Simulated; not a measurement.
# BaSi2: a closer look at a trial structure

Aim: for this structure of BaSi2, see whether it has a gap, which orbitals make up the states near it and how charge is shared, tighten the relaxation, test it by its phonons and get its elastic tensor.

Computed with an electronic-structure code (DFT PBE, scalar-relativistic, plane waves, PAW, unless a step's input says otherwise).

1 further run of the same task is left out (it didn't finish).

## (1) The starting structure

Symmetry: P-3m1, No. 164, trigonal system. The conventional cell has a = 4.071 Å, b = 4.071 Å, c = 5.331 Å, α = 90.00°, β = 90.00°, γ = 120.00°. Ba (site symmetry -3m) has 6 Si at 3.31 Å as nearest neighbours. Si (site symmetry 3m) is surrounded by 3 Si at 2.44 Å and 3 Ba at 3.31 Å.

Coordinates:

```xyz
3
Lattice="4.0711 0.0000 0.0000 -2.0355 3.5257 0.0000 0.0000 0.0000 5.3306" Properties=species:S:1:pos:R:3 pbc="T T T"
Ba    0.0000    0.0000    0.0000
Si    0.0000    2.3504    2.3308
Si    2.0355    1.1752    2.9998
```

It is the end of an earlier relaxation with the same method, from a distorted copy of a database structure. At a tolerance of 0.05 Å it has space group P-3m1 (No. 164); it has 25.50 Å³/atom, an uncorrected energy of -0.37 eV/atom over the elements.

## (2) Electronic structure at the relaxed geometry

Contents of input.yaml:

```yaml
crystal:
  lattice:
    - [4.071091898, 0.0, 0.0]
    - [-2.035545949, 3.5256690048, 0.0]
    - [0.0, 0.0, 5.3305783346]
  atoms:
    - { symbol: Ba, position: [0.0, 0.0, 0.0] }
    - { symbol: Si, position: [0.3333333333, 0.6666666667, 0.4372420086] }
    - { symbol: Si, position: [0.6666666667, 0.3333333333, 0.5627579914] }
basis:
  ecutwfc: 420
kpoints:
  mp_grid: { grid: [12, 12, 10] }
  band_path:
    path:
      - [[0.0, 0.0, 0.0], [0.5, 0.0, 0.0], [0.33333333, 0.33333333, 0.0], [0.0, 0.0, 0.0], [0.0, 0.0, 0.5], [0.5, 0.0, 0.5], [0.33333333, 0.33333333, 0.5], [0.0, 0.0, 0.5]]
      - [[0.5, 0.0, 0.5], [0.5, 0.0, 0.0]]
      - [[0.33333333, 0.33333333, 0.5], [0.33333333, 0.33333333, 0.0]]
    npoints: 14
hamiltonian:
  xc: pbe
scf:
  occupations: { method: gaussian, width: 0.1 }
  n_extra_bands: 7
output:
  forces: true
  stress: true
  eigenvalues: true
  populations: true
  dos: { projected: true, de: 0.02, nscf_kmesh: { grid: [15, 15, 12] } }
  bader: true
  write_density: true
  write_potential: true
  elf: true
  volumetric_format: npy
```

Started as:

```console
$ dft run input.yaml --threads 1 --pin off --max-ram 2048MiB --backend cpu --events-out ev --progress --plain --runs-dir out
```

What it wrote:

```text
Warning: RAYON_NUM_THREADS=1 ignored (pool sized by the plan → 1); use --threads N
scf.n_extra_bands = 7 over 9 filled bands (N_el = 18.0): the run solves 16 bands
Engine: dft, aarch64-unknown-linux-gnu
Pseudopotentials: kind: paw
Pseudopotential: Ba, paw, valence charge 10, recommended cutoff 420 eV (normal), Ba.paw
Pseudopotential: Si, paw, valence charge 4, recommended cutoff 420 eV (normal), Si.paw
Functional definition: PBE
  parameter kappa = 0.804
  parameter beta = 0.06672455060314922
  exchange = pbe_x(kappa = kappa, mu = beta*pi^2/3)
  correlation = pbe_c(beta = beta)
Crystal: 3 atoms, lattice volume = 76.512 Å³
Basis set: ecut = 420 eV, 1457 PW (Γ), exchange–correlation on 60×60×72 points (8 copies of the dense FFT grid, shifted against one another)
Bands: 16, of which v1, the nominal top of the filled ones, is band 9 counted from 1 (8 counted from 0)
Symmetry: 12 space group operations
Space group: P-3m1 (ITA 164), of the structure as read, at distance tolerance 4.2e-5 Å
k-points: 162 of 1440
Non-local potential: Ba, projectors of the file, l = 0: 3, l = 1: 2, l = 2: 2, l = 3: 2
Non-local potential: Si, projectors of the file, l = 0: 2, l = 1: 2, l = 2: 2
PAW form: soft (Blöchl's): semilocal exchange-correlation on the pseudo side does not see the compensation charge
PAW one-centre angular grid: Ba, 194 points (default); XC on 64 Gauss nodes
PAW one-centre angular grid: Si, 110 points (default); XC on 64 Gauss nodes
Initial density: superposition of atomic densities (neutral atoms: chi_scale 0, normalization atom), corrected by the library's trained network
Initial wavefunctions: pseudopotential atomic-orbital guess
Functional: x = pbe(κ = 0.804, μ = 0.2195149727645171), c = pbe(β = 0.06672455060314922)
SCF iter   1: F=—  HF=-7222.273281 eV  |F-HF|=—  |Δ(HF+E_count)|=         —  Δρ=2.45e-3  dr2=1.14e-2  ethr=1.77e-3  ⟨swp⟩=8.5  Hψ=19886  notcnv=0  defer=1
preconditioner: auto → Kerker (q_TF=auto, 2.144 Å⁻¹)  [metal: Δε(μ)=0.009 eV  Ē_g=11.007 eV  σ=0.100 eV  W_gap=0.05  n_scr=20 (ndim 8)  ℏωp=17.0 eV  f_vac=0.000  D(μ)=1.13/eV (n_scr^D=2)]
SCF iter   2: F=—  HF=-7222.271220 eV  |F-HF|=—  |Δ(HF+E_count)|=   2.06e-3  Δρ=1.62e-3  dr2=5.46e-3  ethr=6.32e-5  ⟨swp⟩=1.0  Hψ=3909  notcnv=0  defer=2
SCF iter   3: F=—  HF=-7222.269975 eV  |F-HF|=—  |Δ(HF+E_count)|=   1.24e-3  Δρ=3.71e-4  dr2=1.54e-4  ethr=3.03e-5  ⟨swp⟩=2.0  Hψ=2926  notcnv=0  defer=2
SCF iter   4: F=—  HF=-7222.269936 eV  |F-HF|=—  |Δ(HF+E_count)|=   3.93e-5  Δρ=1.30e-4  dr2=1.59e-5  ethr=8.56e-7  ⟨swp⟩=2.3  Hψ=3177  notcnv=0  defer=2
SCF iter   5: F=—  HF=-7222.269898 eV  |F-HF|=—  |Δ(HF+E_count)|=   3.77e-5  Δρ=2.33e-5  dr2=1.18e-6  ethr=8.81e-8  ⟨swp⟩=2.4  Hψ=3658  notcnv=0  defer=3
SCF iter   6: F=-7222.269898 eV  HF=-7222.269898 eV  |F-HF|=1.22e-9  |Δ(HF+E_count)|=   7.05e-8  Δρ=5.78e-6  dr2=4.63e-8  ethr=5.56e-10  ⟨swp⟩=12.2  Hψ=21539  notcnv=0
SCF 1 converged in 6 iterations: F = -7222.269898 eV  dr2 = 4.63e-8
NSCF: frozen V_eff on 129 k-points
NSCF: frozen V_eff on 284 k-points
SCF converged after 6 iterations
Free energy (F): -7222.269898 eV
Harris-Foulkes:  -7222.269898 eV  (|F-HF|=1.22e-9)
Internal energy: -7222.264303 eV  (E = F + TS)
E sigma→0 (E₀):  -7222.267100 eV
Entropy (-TS):   -0.005595 eV (-1.865 meV/atom)
Fermi energy:    8.743714 eV
--- Per-component energies (eV) ---
  E_band       = -20.987471
  E_kinetic    = 249.125374
  E_local      = -291.157978  (includes V_loc(G=0)·N_el)
  E_nonlocal   = 108.434003
  E_hartree    = 91.487748
  E_xc         = -278.997392
  E_vxc        = -229.971576  (∫ρ·V_xc dr)
  E_paw        = -6251.052548  (= ΣΔE_a)
  E_vpaw       = -40.393614  (= ΣTr[D̂ρ^β])
  E_aug_tail   = 0.000011  (compensation charges beyond the density's cutoff)
  E_ewald      = -850.103521
  E_smearing   = -0.005595  (= −TS)
  E_closure    = 0.000000  (closes the sum)
  Σ components = -7222.269898   (vs F -7222.269898, Δ=0.00e0)
--- Forces (eV/Å), atoms counted from 1 ---
  atom   1  Ba    -0.00000000     0.00000000     0.00000000
  atom   2  Si    -0.00000000    -0.00000000    -0.00016395
  atom   3  Si    -0.00000000     0.00000000     0.00016395
  max |Σ_I F_I| component: 1.39e-17 eV/Å
--- Stress (GPa, compression-positive) ---
        0.003749       0.000000       0.000000
        0.000000       0.003749       0.000000
        0.000000       0.000000       0.012527
  P = ⅓ Tr σ = 0.0067 GPa (0.067 kbar)
--- Band table (eV; the first three rows and the last of 162) ---
  k-point 0: bands = ["-19.0426", "-4.5343", "-3.9104", "-3.9104", "-2.1798", "5.7991", "6.9244", "6.9244", "7.6536", "8.9169", "10.7032", "10.7032", "12.1347", "12.1347", "12.3147", "12.8417"]
  k-point 1: bands = ["-19.0422", "-4.5877", "-3.9098", "-3.9098", "-2.0817", "5.5676", "6.9413", "6.9413", "7.8730", "8.9420", "10.5387", "10.5387", "12.0068", "12.0068", "12.2672", "13.0638"]
  k-point 2: bands = ["-19.0414", "-4.7132", "-3.9080", "-3.9080", "-1.8335", "5.0848", "6.9872", "6.9872", "8.3266", "9.0277", "10.2128", "10.2128", "11.6838", "11.6838", "12.0331", "13.6668"]
  k-point 161: bands = ["-18.9351", "-4.5533", "-4.5533", "-4.3730", "0.6102", "0.6102", "4.7123", "7.3508", "7.3508", "10.6471", "11.8869", "11.8869", "12.7547", "12.7547", "13.6530", "13.6530"]
--- Löwdin populations: 3 sites ---
  site symbol       q [e]
     0     Ba      8.3341
     1     Si      4.5705
     2     Si      4.5705
  spilling = 0.029160 (of n_electrons = 18.000000)
--- Bader charges: 3 sites ---
  site symbol  charge [e]  shift [e]
     0     Ba      1.0697     0.0000
     1     Si     -0.5348     0.0000
     2     Si     -0.5348     0.0000
  estimated error of the sums over rays = 5.5e-4 e
```

Wall time 41 s (1 thread of Arm Neoverse V2, shared host); peak memory 0.49 GiB.

Site by site:

| atom | Löwdin electrons | Bader charge (e) | Bader volume (Å³) |
| --- | --- | --- | --- |
| Ba1 | 8.33 | +1.07 | 27.9 |
| Si2 | 4.57 | -0.53 | 24.3 |
| Si3 | 4.57 | -0.53 | 24.3 |

The Löwdin counts miss 0.52 of the 18 electrons, which the atomic orbitals do not span, so they are no charges.

bands.tsv at the labelled points (eV, zero at the Fermi level; the bands nearest the Fermi level):

```tsv
point	band 6	band 7	band 8	band 9	band 10	band 11	band 12	band 13
Γ	-2.94	-1.82	-1.82	-1.09	0.17	1.96	1.96	3.39
M	-7.50	-3.11	-2.80	-0.76	-0.12	1.30	2.14	3.94
K	-7.80	-4.79	-2.11	-2.11	2.04	2.04	3.42	4.48
Γ	-2.94	-1.82	-1.82	-1.09	0.17	1.96	1.96	3.39
A	-4.65	-1.62	-1.62	0.23	0.89	0.89	1.32	1.95
L	-6.97	-3.17	-2.07	-1.73	0.49	2.31	2.51	4.46
H	-8.13	-4.03	-1.39	-1.39	1.90	3.14	3.14	4.01
A	-4.65	-1.62	-1.62	0.23	0.89	0.89	1.32	1.95
L	-6.97	-3.17	-2.07	-1.73	0.49	2.31	2.51	4.46
M	-7.50	-3.11	-2.80	-0.76	-0.12	1.30	2.14	3.94
H	-8.13	-4.03	-1.39	-1.39	1.90	3.14	3.14	4.01
K	-7.80	-4.79	-2.11	-2.11	2.04	2.04	3.42	4.48
```

Counts of states by energy window (eV from the Fermi level), total and by projection:

```csv
from,to,total,Ba 6s,Si 3s,Si 3p
-8,-7,0.55,0.01,0.30,0.22
-7,-6,0.63,0.01,0.33,0.28
-6,-5,0.38,0.00,0.19,0.18
-5,-4,0.59,0.03,0.15,0.39
-4,-3,1.44,0.04,0.09,1.23
-3,-2,2.16,0.06,0.07,1.89
-2,-1,1.02,0.04,0.06,0.80
-1,0,1.23,0.10,0.09,0.74
0,1,1.10,0.03,0.20,0.49
1,2,1.93,0.21,0.24,0.64
2,3,3.46,0.25,0.19,0.88
```

The solved bands begin to run out at 3.8 eV, so nothing above is shown.

Below -8 eV lie 10 or so more states.

Density in a lattice plane of the grid's cell (edges 4.07 and 5.33 Å, at 0.000 of the third edge), which holds Ba.

Ten even steps from ' ' (0.04 e/Å³) to '@' (1.33 e/Å³):
```
==++@@@@**--..          ..--**@@@@++
@@@@@@%%==::              ::==%%@@@@
@@%%##==::..              ..::==##%%
====--::..                  ..::--==
......                          ....
                ......              
              ..........            
            ....::::::....          
            ..::::::::::..          
          ....::::--::::....        
            ..::::::::::..          
            ....::::::....          
              ..........            
                ......              
......                          ....
====--::..                  ..::--==
@@%%##==::..              ..::==##%%
@@@@@@%%==::              ::==%%@@@@
==++@@@@**--..          ..--**@@@@++
..--##@@##--..          ..--##@@##--
```
Columns run along the first of these edges and rows up along the second, over one cell in 18 and 20 even steps from the bottom left corner. Atoms in the plane (fractional): Ba at (0.00, 0.00).

ELF in the same plane.

Values, 12 rows by 10 columns:
```
0.32 0.69 0.85 0.47 0.09 0.08 0.09 0.47 0.85 0.69
0.87 0.84 0.58 0.16 0.15 0.26 0.15 0.16 0.58 0.84
0.43 0.29 0.11 0.15 0.42 0.56 0.42 0.15 0.11 0.29
0.04 0.05 0.12 0.38 0.65 0.73 0.65 0.38 0.12 0.05
0.06 0.09 0.24 0.54 0.77 0.84 0.77 0.54 0.24 0.09
0.07 0.11 0.28 0.59 0.82 0.88 0.82 0.59 0.28 0.11
0.06 0.09 0.24 0.54 0.77 0.84 0.77 0.54 0.24 0.09
0.04 0.05 0.12 0.38 0.65 0.73 0.65 0.38 0.12 0.05
0.43 0.29 0.11 0.15 0.42 0.56 0.42 0.15 0.11 0.29
0.87 0.84 0.58 0.16 0.15 0.26 0.15 0.16 0.58 0.84
0.32 0.69 0.85 0.47 0.09 0.08 0.09 0.47 0.85 0.69
0.04 0.22 0.86 0.62 0.11 0.05 0.11 0.62 0.86 0.22
```
Columns run along the first of these edges and rows up along the second, over one cell in 10 and 12 even steps from the bottom left corner. Atoms in the plane (fractional): Ba at (0.00, 0.00).

Both are smooth fields of the valence electrons: close to the nuclei they are not physical.

Maxima of ELF outside the ion cores: 0.93 beside Si, off the lines to its neighbours, 1.1 Å from Si; 0.88 on the Si–Si line, 1.0 Å from Si.

[end of part 1 of 4]
